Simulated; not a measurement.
BaHg in the CsCl-type structure

Level of theory: DFT, PBE, scalar-relativistic, no spin polarisation; plane waves to 420 eV with PAW datasets, Γ-centred 8×8×8 mesh, 0.05 eV Gaussian smearing; PAW files: the program's generated set soft_2.

```cif
data_structure
_symmetry_space_group_name_H-M 'Pm-3m'
_symmetry_Int_Tables_number 221
_cell_length_a 4.2064
_cell_length_b 4.2064
_cell_length_c 4.2064
_cell_angle_alpha 90.000
_cell_angle_beta 90.000
_cell_angle_gamma 90.000
_cell_volume 74.43
loop_
_atom_site_label
_atom_site_type_symbol
_atom_site_symmetry_multiplicity
_atom_site_Wyckoff_symbol
_atom_site_fract_x
_atom_site_fract_y
_atom_site_fract_z
_atom_site_occupancy
Ba1 Ba 1 a 0.00000 0.00000 0.00000 1
Hg1 Hg 1 b 0.50000 0.50000 0.50000 1
```

The structure was built from a prototype; whether the compound forms in it isn't claimed.

The cell above was scaled in volume, its shape and atoms being fixed by the lattice's symmetry. Energies are counted from the cell above.

Cell and atoms are those of this level's equilibrium.

```
V (Å³/atom)  ΔE (meV/atom)  P (GPa)
      35.17            8.8      1.5
      35.72            4.4      1.0
      36.47            1.0      0.5
      37.21            0.0      0.0
      37.96            1.0     -0.4
      38.70            3.9     -0.8
      39.82           11.2     -1.3
      40.93           21.9     -1.7
```

What do the points give for the equilibrium volume, the bulk modulus and its pressure derivative (third-order Birch–Murnaghan)?

V0 = 37.21 Å³/atom, B0 = 23 GPa, B0′ = 4.7.

B0·V0 = 22.5 GPa × 37.21 Å³ = 5.23 eV/atom sets the scale: near the minimum ΔE ≈ ½ B0 V0 x², with x = V/V0 − 1, and a pressure of 0.23 GPa squeezes the volume by about 1 %. At the ends of the curve: x = −5.5 % predicts 7.9 meV/atom and the run gives 8.8; x = +10.0 % predicts 26.2 meV/atom and the run gives 21.9. Compression costs more and expansion less than the parabola says, since the crystal stiffens as it shrinks; B0′ measures that.

No spin–orbit coupling, a notable omission for heavy elements. The run is a metal.

Timing: 8 of the runs behind this (PBE single point; inputs of 2 atoms) needed 1.2 to 9.4 s of wall time each (median 1.3 s), on 2 threads of Arm Neoverse V2. Launch command: `dft run input.yaml --threads 2 --pin off --max-ram 2662MiB --backend cpu --events-out ev --progress --plain --runs-dir out`. The hosts were shared with other jobs. The program was a development build.
